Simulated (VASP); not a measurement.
# BaTiO₃, response to an epitaxial strain: which settings are enough?

BaTiO₃, P4mm (no. 99), 5 atoms in the cell. PBE, relaxations at fixed in-plane lattice; PAW potentials Ba_sv, Ti_sv, O (PBE set). VASP 6.6.1.

Wanted: D ln c / d ln a, c relaxed at each in-plane lattice within 0.03 d ln c / d ln a; biaxial modulus within 3 %.

The series start from Cutoff ENCUT (eV): 550; k mesh: 4 × 4 × 4; EDIFFG: -0.002; Largest in-plane strain: 0.02. Each series keeps the choices made before it, and each single choice may use up half of a tolerance. Times cover all steps of a run.

## Cutoff ENCUT (eV)

| Cutoff ENCUT (eV) | D ln c / d ln a, c relaxed at each in-plane lattice (d ln c / d ln a) | Biaxial modulus (GPa) |
|---|---|---|
| 350 | -0.843 | 377.6 |
| 400 | -1.178 | 293 |
| 450 | -1.579 | 240.9 |
| 500 | -1.825 | 217.4 |
| 550 | -1.894 | 213.3 |
| 600 | -1.865 | 216.6 |
| 700 (reference) | -1.850 | 217.7 |

Chosen: 600, the loosest value from which every tighter one stays within half of the tolerance.

## k mesh

| k mesh | D ln c / d ln a, c relaxed at each in-plane lattice (d ln c / d ln a) | Biaxial modulus (GPa) |
|---|---|---|
| 2 × 2 × 2 | -1.770 | 183.7 |
| 3 × 3 × 3 | -2.018 | 199.2 |
| 4 × 4 × 4 | -1.865 | 216.6 |
| 6 × 6 × 6 | -1.881 | 215.9 |
| 8 × 8 × 8 (reference) | -1.884 | 215.7 |

Chosen: 6 × 6 × 6.

A joint check of all choices isn't shown.

## The input

INCAR.step1:
```
PREC = Accurate ; ENCUT = 600
EDIFF = 1E-8 ; ISMEAR = 0
SIGMA = 0.05 ; LREAL = False
LASPH = True ; NELM = 100
ALGO = Normal ; LWAVE = False
LCHARG = False ; IBRION = 2
NSW = 60 ; ISIF = 3
EDIFFG = -0.002 ; POTIM = 0.5
KPAR = 4
```

INCAR.step2, as INCAR.step1 but for:
```
+ LATTICE_CONSTRAINTS = .FALSE. .FALSE. .TRUE.
```

KPOINTS:
```
Automatic mesh
0
Gamma
  6 6 6
  0 0 0
```

POSCAR.step1:
```
BaTiO3
1.0
    3.9998000000      0.0000000000      0.0000000000
    0.0000000000      3.9998000000      0.0000000000
    0.0000000000      0.0000000000      4.0180000000
Ba Ti O
1 1 3
Direct
    0.0000000000      0.0000000000      0.0000000000
    0.5000000000      0.5000000000      0.4900000000
    0.0000000000      0.5000000000      0.5170000000
    0.5000000000      0.0000000000      0.5170000000
    0.5000000000      0.5000000000      0.0190000000
```

POSCAR.step2:
```
BaTiO3
1.0
    3.9955174056      0.0000000000      0.0000000000
    0.0000000000      3.9955174056      0.0000000000
    0.0000000000      0.0000000000      4.2241893212
Ba Ti O
1 1 3
Direct
    0.0000000000      0.0000000000      0.9904048358
    0.5000000000      0.5000000000      0.4716168711
    0.0000000000      0.5000000000      0.5195780600
    0.5000000000      1.0000000000      0.5195780600
    0.5000000000      0.5000000000      0.0418221732
```

POSCAR.step4:
```
BaTiO3
1.0
    3.9156070574      0.0000000000      0.0000000000
    0.0000000000      3.9156070574      0.0000000000
    0.0000000000      0.0000000000      4.2241893212
Ba Ti O
1 1 3
Direct
    0.0000000000      0.0000000000      0.9904048358
    0.5000000000      0.5000000000      0.4716168711
    0.0000000000      0.5000000000      0.5195780600
    0.5000000000      1.0000000000      0.5195780600
    0.5000000000      0.5000000000      0.0418221732
```

POSCAR.step6:
```
BaTiO3
1.0
    3.9555622315      0.0000000000      0.0000000000
    0.0000000000      3.9555622315      0.0000000000
    0.0000000000      0.0000000000      4.2241893212
Ba Ti O
1 1 3
Direct
    0.0000000000      0.0000000000      0.9904048358
    0.5000000000      0.5000000000      0.4716168711
    0.0000000000      0.5000000000      0.5195780600
    0.5000000000      1.0000000000      0.5195780600
    0.5000000000      0.5000000000      0.0418221732
```

POSCAR.step8:
```
BaTiO3
1.0
    4.0354725796      0.0000000000      0.0000000000
    0.0000000000      4.0354725796      0.0000000000
    0.0000000000      0.0000000000      4.2241893212
Ba Ti O
1 1 3
Direct
    0.0000000000      0.0000000000      0.9904048358
    0.5000000000      0.5000000000      0.4716168711
    0.0000000000      0.5000000000      0.5195780600
    0.5000000000      1.0000000000      0.5195780600
    0.5000000000      0.5000000000      0.0418221732
```

POSCAR.step10:
```
BaTiO3
1.0
    4.0754277537      0.0000000000      0.0000000000
    0.0000000000      4.0754277537      0.0000000000
    0.0000000000      0.0000000000      4.2241893212
Ba Ti O
1 1 3
Direct
    0.0000000000      0.0000000000      0.9904048358
    0.5000000000      0.5000000000      0.4716168711
    0.0000000000      0.5000000000      0.5195780600
    0.5000000000      1.0000000000      0.5195780600
    0.5000000000      0.5000000000      0.0418221732
```

Commands (each step's output is kept before the next begins):
```
cat potpaw_PBE.64/Ba_sv/POTCAR potpaw_PBE.64/Ti_sv/POTCAR potpaw_PBE.64/O/POTCAR > POTCAR
cp INCAR.step1 INCAR
cp POSCAR.step1 POSCAR
mpirun -np 4 vasp_std > vasp.out
# POSCAR: the relaxed cell with a and b scaled by 1
cp INCAR.step2 INCAR
cp POSCAR.step2 POSCAR
mpirun -np 4 vasp_std > vasp.out
cp CONTCAR POSCAR
mpirun -np 4 vasp_std > vasp.out
# POSCAR: the relaxed cell with a and b scaled by 0.98
cp POSCAR.step4 POSCAR
mpirun -np 4 vasp_std > vasp.out
cp CONTCAR POSCAR
mpirun -np 4 vasp_std > vasp.out
# POSCAR: the relaxed cell with a and b scaled by 0.99
cp POSCAR.step6 POSCAR
mpirun -np 4 vasp_std > vasp.out
cp CONTCAR POSCAR
mpirun -np 4 vasp_std > vasp.out
# POSCAR: the relaxed cell with a and b scaled by 1.01
cp POSCAR.step8 POSCAR
mpirun -np 4 vasp_std > vasp.out
cp CONTCAR POSCAR
mpirun -np 4 vasp_std > vasp.out
# POSCAR: the relaxed cell with a and b scaled by 1.02
cp POSCAR.step10 POSCAR
mpirun -np 4 vasp_std > vasp.out
cp CONTCAR POSCAR
mpirun -np 4 vasp_std > vasp.out
```

The chosen input took VASP 6.6.1 1519 s on 4 cores (Intel Xeon Platinum 8488C (Sapphire Rapids)), a shared host.

## An input that fails: the whole cell relaxes, so the strain is gone

It runs to its end, but against the unchanged starting input it is off by 1.884 d ln c / d ln a in the D ln c / d ln a, c relaxed at each in-plane lattice, 100 % in the biaxial modulus.

Changes against the starting input:
```
(steps 2 and 3 and 4 and 5 and 6 and 7 and 8 and 9 and 10 and 11)
- LATTICE_CONSTRAINTS = .FALSE. .FALSE. .TRUE.
```
